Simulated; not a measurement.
## A plane-wave run on NaNbSe2

The input, for the program (plane waves, PAW):

```yaml
crystal:
  lattice:
    - [3.300437, 0.0, 0.0]
    - [-1.650219, 2.858264, 0.0]
    - [0.0, 0.0, 16.160761]
  atoms:
    - { symbol: Na, position: [0.0, 0.0, 0.0] }
    - { symbol: Na, position: [0.0, 0.0, 0.5] }
    - { symbol: Se, position: [0.3333, 0.6667, 0.152] }
    - { symbol: Se, position: [0.6666, 0.3333, 0.652] }
    - { symbol: Se, position: [0.3333, 0.6667, 0.348] }
    - { symbol: Se, position: [0.6667, 0.3334, 0.848] }
    - { symbol: Nb, position: [0.0, 0.0, 0.25], spin: 1.0 }
    - { symbol: Nb, position: [0.0, 0.0, 0.75], spin: 1.0 }
kpoints:
  mp_grid: { grid: [8, 8, 2], shift: [0, 0, 0] }
  band_path:
    path:
      - [0.0, 0.0, 0.0]
      - [0.5, 7.0e-08, 0.0]
      - [0.33333333, 0.33333341, 0.0]
      - [0.0, 0.0, 0.0]
      - [0.0, 0.0, 0.5]
      - [0.5, 7.0e-08, 0.5]
      - [0.33333333, 0.33333341, 0.5]
      - [0.0, 0.0, 0.5]
      - [0.5, 7.0e-08, 0.5]
      - [0.5, 7.0e-08, 0.0]
      - [0.33333333, 0.33333341, 0.5]
    npoints: 6
magnetization:
  spin_polarized: true
scf:
  occupations: { method: fermi_dirac, width: 0.1461 }
  lower_state_search: "off"
  max_iter: 200
hamiltonian:
  pseudopotentials: { kind: paw }
  xc: pbe
basis:
  ecutwfc: 420
  fft_grid_basis: typed
output:
  forces: true
  stress: true
  eigenvalues: true
  bader: true
  populations: true
  elf: true
  write_potential: true
  volumetric_format: npy
  dos:
    e_range: [-12, 8]
    de: 0.05
    projected: { site_lists: { Na: [Na], Nb: [Nb], Se: [Se] } }
checkpoint:
  read: saved_state
```

The run starts from an earlier solution of this cell. The state carries no moments; the state need not be the lowest.

Parts of the output:

```
Warning: crystal.lattice misses the space group found at crystal.symmetry.tolerance 1.0e-5 in a digit that the deck types, which is why this is a warning: making the lattice exact moves one of its numbers by a whole unit of that number's last typed decimal, or more. The operation that it misses by the most changes a squared length by the fraction 1.21e-6.
band count auto-derived: 67 (N_el = 108.0; filled up to band 54; 66 by the electrons, moments and atoms)
Pseudopotentials: kind: paw
Pseudopotential: Na, paw, valence charge 9, recommended cutoff 420 eV (normal), Na.paw
Pseudopotential: Se, paw, valence charge 16, recommended cutoff 420 eV (normal), Se.paw
Pseudopotential: Nb, paw, valence charge 13, recommended cutoff 420 eV (normal), Nb.paw
Functional definition: PBE
  exchange = pbe_x(kappa = kappa, mu = beta*pi^2/3)
  correlation = pbe_c(beta = beta)
Crystal: 8 atoms, lattice volume = 152.453 Å³
Basis set: ecut = 420 eV, 3043 PW (Γ), exchange–correlation on 48×48×240 points (8 copies of the dense FFT grid, shifted against one another)
Bands: 67, of which v1, the nominal top of the filled ones, is band 54 counted from 1 (53 counted from 0)
Symmetry: 2 space group operations
Space group: C2 (ITA 5), of the structure as read, at distance tolerance 5.3e-5 Å
Magnetic group: BNS 5.13 (UNI 20), of the structure as read, at distance tolerance 5.3e-5 Å
k-points: 42 of 128 (time reversal used)
Initial density: read from a saved state, or passed on in memory by an earlier SCF of this step, an earlier step, the calling program or the single point that the run made first
Starting moments: Σ|m| = 2 μB on 2 of 8 sites; this step starts from the density that it was given
Functional: x = pbe(κ = 0.804, μ = 0.2195), c = pbe(β = 0.0667)
SCF iter   1: F=—  Δρ=2.80e-3  dr2=1.00e-2  dr2_m=6.76e-5  M=-0.000 μB ∫|m|=0.002 μB
SCF iter   2: F=—  Δρ=1.99e-3  dr2=2.23e-3  dr2_m=3.36e-5  M=-0.000 μB ∫|m|=0.001 μB
SCF iter   3: F=—  Δρ=9.84e-4  dr2=5.41e-4  dr2_m=1.67e-5  M=-0.000 μB ∫|m|=0.001 μB
SCF iter   4: F=—  Δρ=2.18e-4  dr2=7.20e-5  dr2_m=8.31e-6  M=-0.000 μB ∫|m|=0.001 μB
SCF iter   5: F=—  Δρ=6.47e-5  dr2=2.28e-5  dr2_m=4.15e-6  M=-0.000 μB ∫|m|=0.001 μB
SCF iter   6: F=—  Δρ=4.60e-5  dr2=4.23e-6  dr2_m=2.07e-6  M=-0.000 μB ∫|m|=0.000 μB
SCF iter   7: F=—  Δρ=3.12e-5  dr2=3.89e-6  dr2_m=1.03e-6  M=-0.000 μB ∫|m|=0.000 μB
SCF iter   8: F=—  Δρ=2.23e-5  dr2=1.21e-6  dr2_m=5.16e-7  M=-0.000 μB ∫|m|=0.000 μB
SCF iter   9: F=—  Δρ=5.79e-6  dr2=1.63e-7  dr2_m=3.13e-8  M=-0.000 μB ∫|m|=0.000 μB
SCF iter  10: F=-33959.9621 eV  Δρ=1.04e-6  dr2=3.83e-9  dr2_m=2.93e-10  M=-0.000 μB ∫|m|=0.000 μB
SCF iter  11: F=-33959.9621 eV  Δρ=3.03e-7  dr2=6.16e-10  dr2_m=2.55e-11  M=-0.000 μB ∫|m|=0.000 μB
Magnetization:  0.0000 μB (54.0000 up, 54.0000 down)
Absolute magnetization: 0.0000 μB (∫|ρ↑−ρ↓|, with the PAW one-centre terms)
Spin contamination: 0.0000 ħ² per cell (⟨S²⟩ above its minimum at these occupations)
Per-site moments (μB) at R_I (Å): [(-5.996e-7, 1.2824), (-5.996e-7, 1.2824), (6.805e-7, 1.0220), (6.800e-7, 1.0220), (6.805e-7, 1.0220), (6.800e-7, 1.0220), (-1.092e-6, 1.0220), (-1.093e-6, 1.0220)]
Free energy (F): -33959.9621 eV
Harris-Foulkes:  -33959.9621 eV  (|F-HF|=3.35e-10)
Internal energy: -33959.8909 eV  (E = F + TS)
E sigma→0 (E₀):  -33959.9265 eV
Entropy (-TS):   -0.0712 eV (-8.900 meV/atom)
Fermi energy:    12.1766 eV
--- Per-component energies (eV) ---
  E_band       = -1933.8542
  E_kinetic    = 1534.7027
  E_local      = -15066.4556  (includes V_loc(G=0)·N_el)
  E_nonlocal   = -1914.7499
  E_hartree    = 6932.5697
  E_xc         = -859.2939
  E_vxc        = -937.0700  (∫ρ·V_xc dr)
  E_paw        = -14317.0757  (= ΣΔE_a)
  E_vpaw       = 584.5837  (= ΣTr[D̂ρ^β])
  E_aug_tail   = -0.0024  (compensation charges beyond the density's cutoff)
  E_ewald      = -10269.5859
  E_smearing   = -0.0712  (= −TS)
--- Forces (eV/Å), atoms counted from 1 ---
  atom   1  Na     0.0000     0.0000     0.0000
  atom   2  Na     0.0000     0.0000     0.0000
  atom   3  Se     0.0020    -0.0011    -2.7993
  atom   4  Se     0.0019     0.0010    -2.7993
  atom   5  Se     0.0020    -0.0011     2.7993
  atom   6  Se     0.0000    -0.0021     2.7993
  atom   7  Nb    -0.0038     0.0022     0.0000
  atom   8  Nb    -0.0019     0.0011     0.0000
--- Stress (GPa, compression-positive) ---
       20.0201      -0.0013      -0.0027
       -0.0013      20.0186      -0.0048
       -0.0027      -0.0048      12.6411
  P = ⅓ Tr σ = 17.5599 GPa (175.599 kbar)
```

Origin: a known structure type with other elements, at an estimated volume, so it need not be a known compound. Caveats: atoms or cell far from equilibrium.

The run behind this (8 atoms in its input) needed 4 min (wall time) on one thread (processor not recorded). The program was a development build.
